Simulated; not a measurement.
MgTe (rocksalt), 2 atoms and 26 valence electrons in a cell of about 53 Å³, was run 20 times in a PAW code, each time on 2 threads of Arm Neoverse V2, with other jobs on the host.

```tsv
run	k mesh	irreducible k	cutoff (eV)	plane waves	bands	SCF iterations	wall time	peak host memory (GiB)
relaxation, PBE	8×8×8	29	420	1037	17	25	2.7 s	0.32
relaxation, r2SCAN	6×6×6	16	500	1363	17	18	4.8 s	0.45
bands, PBE	8×8×8	29	420	965	17	6	1.2 s	0.3
single point, r2SCAN	8×8×8	29	500	1363	17	6	2.6 s	0.44
single point, HSE06	6×6×6	16	420	965	17	11	50 s	1.5
single point, PBE+SOC	8×8×8	29	420	965	34	8	5.6 s	0.45
single point, PBE0	6×6×6	16	420	965	17	11	49 s	1.5
single point, LDA	8×8×8	29	420	965	17	6	0.96 s	0.3
G0W0, PBE, 157 empty bands, 120 eV	4×4×4	8	420	965	17	7	12 s	0.36
relaxation, PBEsol	6×6×6	16	420	965	17	21	1.6 s	0.3
Γ phonons, PBEsol	6×6×6	30	420	965	17	12	14 s	0.44
field response, r2SCAN	6×6×6	30	500	1363	17	12	33 s	0.79
field response, PBE	6×6×6	30	420	965	17	12	12 s	0.42
G0W0, PBE, 390 empty bands, 220 eV	4×4×4	8	420	965	17	7	90 s	0.65
single point, DDH-PBE0	6×6×6	16	420	965	17	9	56 s	1.5
relaxation, LDA	6×6×6	16	420	941	17	23	1.8 s	0.29
single point, HSE06+SOC	4×4×4	8	420	965	34	15	77 s	1.2
relaxation, HSE06	4×4×4	8	420	965	17	35	15 s	0.67
single point, Hartree-Fock	6×6×6	16	420	965	17	22	56 s	1.5
single point, LC-ωPBE	6×6×6	16	420	965	17	14	23 s	1.7
```

The slowest run (G0W0, PBE, 390 empty bands, 220 eV) took about 90 times as long as the quickest (single point, LDA).

Only the levels marked +SOC include spin-orbit coupling.
